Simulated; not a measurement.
Structure relaxation of HRh

Computed with an electronic-structure code, DFT PBE, scalar-relativistic, plane waves, PAW. Cutoff 420 eV, Γ-centred k mesh, Gaussian smearing, no spin polarisation in the final step.

HRh was placed on the CrB structure type (Cmcm, No. 63), with H in place of Cr, Rh in place of B, at a guessed volume.

```
H Rh
1.0
     1.45576   -3.84105    0.00000
     1.45576    3.84105    0.00000
     0.00000    0.00000    2.89185
H Rh
2 2
Direct
  0.85400 0.14600 0.75000
  0.14600 0.85400 0.25000
  0.55000 0.45000 0.75000
  0.45000 0.55000 0.25000
```

Cell and atoms relax at zero pressure; the relaxation can't lower the symmetry of the start. After a coarse first stage the cell is made exact in the group found at 0.06 Å.

The zero of energy is the elements' standard structures at the same level (H₂ as a molecule); no fitted shifts are applied.

(1) Describe the relaxed structure.

(2) What are its volume, energy, density and gap?

## Answers

(1) It keeps Cmcm (No. 63), but not the shape of the type it started on. Conventional cell: a = 2.778 Å, b = 8.969 Å, c = 2.739 Å. Around H lie 4 Rh at 1.95 Å and 1 Rh at 2.14 Å; around Rh lie 4 H at 1.95 Å and 1 H at 2.14 Å.

Space group Cmcm (No. 63). a = 2.778 Å, b = 8.969 Å, c = 2.739 Å, α = 90.00°, β = 90.00°, γ = 90.00°
| atom | site | symmetry | x | y | z |
| --- | --- | --- | --- | --- | --- |
| H | 4c | m2m | 0.0000 | 0.1282 | 0.2500 |
| Rh | 4c | m2m | 0.0000 | 0.3668 | 0.2500 |

(2) The volume per atom is 8.53 Å³, the density is 10.12 g/cm³ and the energy over the elements is 0.12 eV/atom. The gap on the 18×18×16 mesh is 0 eV (a metal).

The final run used a 18×18×16 mesh on its 4-atom cell and 0.10 eV smearing. The k mesh leaves about 4 meV/atom of noise in metals. Symmetry constrained the relaxation, so the result can be a saddle point. The steps took about 5 core-minutes in all.